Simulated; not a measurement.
This input for LaSb in the WC-type structure was spoiled on purpose:

```yaml
crystal:
  lattice:
    - [4.486984657343, 0.0, 0.0]
    - [-2.243492328671, 3.88584269965, 0.0]
    - [0.0, 0.0, 4.125612919]
  atoms:
    - { symbol: La, position: [-3.700743415525e-17, 0.0, 0.0] }
    - { symbol: Sb, position: [0.6666666666667, 0.3333333333333, 0.5] }
basis:
  ecutwfc: 500
  ecutrho_ratio: 4
kpoints:
  mp_grid: { grid: [10, 10, 8] }
hamiltonian:
  xc: r2scan
scf:
  occupations: { method: gaussian, width: 0.05 }
  max_iter: 75
output:
  forces: true
  stress: true
total_charge: -4
```

Launched as:
```sh
dft run input.yaml --threads 2 --pin off --max-ram 2662MiB --backend cpu --events-out ev --progress --plain --runs-dir out
```

What the program printed:

SCF trace (energy estimate counted from the last row):
```
iteration   ΔE (eV)  density residual (eV)
        1   -40.982                 1.17e2
        2    -6.124                 2.14e1
        3    -0.865                 4.29e0
        4    -0.008                1.22e-1
        5   1.1e-03                2.03e-2
        6  -7.0e-04                6.91e-3
        7   2.0e-04                5.75e-4
        8   4.2e-05                3.86e-5
        9   1.0e-06                5.96e-6
       10     0.000                4.77e-7
       11     0.000                1.81e-8
```

```
SCF 1 converged in 11 iterations: F = -12724.065398 eV  dr2 = 1.81e-8
SCF converged after 11 iterations
Free energy (F): -12724.065398 eV
E sigma→0 (E₀):  -12724.062787 eV
Entropy (-TS):   -0.005222 eV (-2.611 meV/atom)
Fermi energy:    11.504570 eV
--- Forces (eV/Å), atoms counted from 1 ---
  atom   1  La     0.00000000     0.00000000     0.00000000
  atom   2  Sb     0.00000000     0.00000000     0.00000000
--- Stress (GPa, compression-positive) ---
      -30.055468       0.000000       0.000000
        0.000000     -30.055468       0.000000
        0.000000       0.000000     -27.168916
  P = ⅓ Tr σ = -29.0933 GPa (-290.933 kbar)
```

Question: What is wrong with it?

Answer: A charge that the system can't hold. Against the sound input: total_charge: -4 (the cap on iterations is only a precaution).

The run converged all the same; its pressure of -29 GPa shows the fault against the sound run's. The net charge is balanced by a uniform background. It ran for 16 s on 2 threads of Arm Neoverse V2, with other jobs on the host, peak memory 0.54 GiB. The run before the change (r²SCAN, 500 eV, 10×10×8 mesh) gave:

| run | P (GPa) | gap on the mesh (eV) | cell moment (μB) | largest force component (eV/Å) |
| --- | --- | --- | --- | --- |
| sound | 0.0 | 0.08 | – | 0.000 |
| spoiled | -29.1 | metal | – | 0.000 |

The start was a prototype's sites filled with these elements. The Crystallography Open Database lists the compound in space group Fm-3m (rock salt), so this is a trial structure.
